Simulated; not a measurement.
Method: DFT PBE, scalar-relativistic, plane waves, PAW. Cutoff 420 eV, Γ-centred meshes of about 0.25 Å⁻¹ or finer for metals and 0.3 Å⁻¹ for insulators (2π included), Gaussian smearing. No spin polarisation.

All energies are static (0 K, no zero-point motion).

Compare these two cells of Zr₅Cl, each relaxed at this level.

A.

```
CELL_PARAMETERS angstrom
3.17300 0.00000 0.00000
0.00000 3.17300 0.00000
0.00000 0.00000 13.34591
ATOMIC_POSITIONS crystal
Zr 0.50000 0.50000 0.16258
Zr 0.00000 0.00000 0.32934
Zr 0.50000 0.50000 0.50000
Zr 0.50000 0.50000 0.83742
Zr 0.00000 0.00000 0.67066
Cl 0.00000 0.00000 0.00000
```

B.

```
CELL_PARAMETERS angstrom
3.24389 0.00000 0.00000
-1.62195 2.80930 0.00000
0.00000 0.00000 14.61563
ATOMIC_POSITIONS crystal
Zr 0.33333 0.66667 0.14957
Zr 0.66667 0.33333 0.32295
Zr 0.66667 0.33333 0.85043
Zr 0.33333 0.66667 0.67705
Zr 0.00000 0.00000 0.50000
Cl 0.00000 0.00000 0.00000
```

Problem. Which arrangement of the elements on these sites is preferred, and by what margin?

Solution. B is lower, by 56 meV/atom. The two share one framework of sites and differ in which element sits where. A has space group P4/mmm (No. 123), 22.4 Å³/atom and no gap on its mesh; B has space group P-3m1 (No. 164), 22.2 Å³/atom and no gap. Counting Zr atoms around Cl (those within 1.25 times the shortest such distance or 1.15 times the sum of covalent radii), A has Cl 8 and B has Cl 6. In A, Zr on a site of symmetry 4mm is surrounded by 4 Cl at 3.12 Å and 8 Zr at 3.16–3.17 Å; Zr on a second site of symmetry 4mm has 12 Zr at 3.16–3.20 Å; around Cl lie 8 Zr at 3.12 Å and 4 Cl at 3.17 Å; 1 more site not described. In B, around Zr on a site of symmetry 3m lie 3 Cl at 2.88 Å and 9 Zr at 3.15–3.24 Å; Zr on a second site of symmetry 3m is surrounded by 12 Zr at 3.15–3.24 Å; Cl is surrounded by 6 Zr at 2.88 Å and 6 Cl at 3.24 Å; 1 more site not described. Both come from trial cells of a structure search, whose lowest cell (P-6m2, 21.9 Å³/atom) lies 62 meV/atom below the lower of the two.

Trial moments fell under 0.15 μB along the way in P4/mmm and P-3m1; another start might hold them. Cells relaxed within their symmetry can be saddle points.

Wall-clock times with 6 atoms in the input, where recorded: PBE single point (2 runs), 28 to 41 s each; PBE cell relaxation (3 runs), 52 s to 2.8 min each. They ran on one thread of Intel Xeon at 2.5 GHz (Skylake/Cascade Lake). Launch command: `dft run input.yaml --threads 1 --pin off --max-ram 2560MiB --backend cpu --events-out ev --progress --plain --runs-dir out`. Each time covers all that its run computed. The hosts were shared with other jobs. The program was a development build.
